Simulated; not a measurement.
The calculation used DFT PBE, scalar-relativistic, plane waves, PAW. Settings: cutoff 420 eV, Γ-centred meshes spaced at most about 0.3 Å⁻¹ (2π included), Gaussian smearing. No spin polarisation.

All energies are static (0 K, no zero-point motion).

Two forms of Be₂ZnO₃ were relaxed alike.

A.

```xyz
12
Lattice="4.3601 -2.5059 0.0000 4.3601 2.5059 0.0000 0.0000 0.0000 4.6336" Properties=species:S:1:pos:R:3 pbc="T T T"
Be    5.8758    0.8023    0.0229
Be    5.8758   -0.8023    2.3397
Be    2.8445    0.8023    0.0229
Be    2.8445   -0.8023    2.3397
Zn    4.3601    1.6038    2.2963
Zn    4.3601   -1.6038    4.6131
O     6.0358    0.7197    1.6898
O     2.6845    0.7197    1.6898
O     4.3601   -1.4227    1.9900
O     6.0358   -0.7197    4.0065
O     2.6845   -0.7197    4.0065
O     4.3601    1.4227    4.3068
```

B.

```xyz
12
Lattice="2.4922 -4.3662 0.0000 2.4922 4.3662 0.0000 -1.5131 0.0000 4.6816" Properties=species:S:1:pos:R:3 pbc="T T T"
Be    0.9539   -0.7317    4.6794
Be    2.5107    2.1134    0.0031
Be    1.7105    0.7317    2.3386
Be    1.7541   -2.1134    2.3439
Zn    0.9735   -3.6066    4.6381
Zn    1.7300    3.6066    2.2973
O     1.5966    0.6950    4.0321
O    -0.6066   -0.9516    4.2427
O     1.9041   -1.9751    4.0569
O     2.3531   -0.6950    1.6913
O     0.1499    0.9516    1.9019
O     2.6607    1.9751    1.7161
```

**Question.** Which form is favoured at zero pressure, and by what margin per atom?

**Answer.** A is lower, by 43 meV/atom. A has Be and Zn ordered on wurtzite sites, space group Cmc2_1 (No. 36), 8.4 Å³/atom and a gap of 3.75 eV on its mesh; B has Be and Zn ordered on zinc blende sites, space group Cc (No. 9), 8.5 Å³/atom and a gap of 3.55 eV. Counting O atoms around Be and Zn (those within 1.25 times the shortest such distance or 1.15 times the sum of covalent radii), A and B both have Be 4, Zn 4. Both come from invented guesses.

Kohn–Sham gaps at this level usually fall short of measured ones. Cells relaxed within their symmetry can be saddle points.
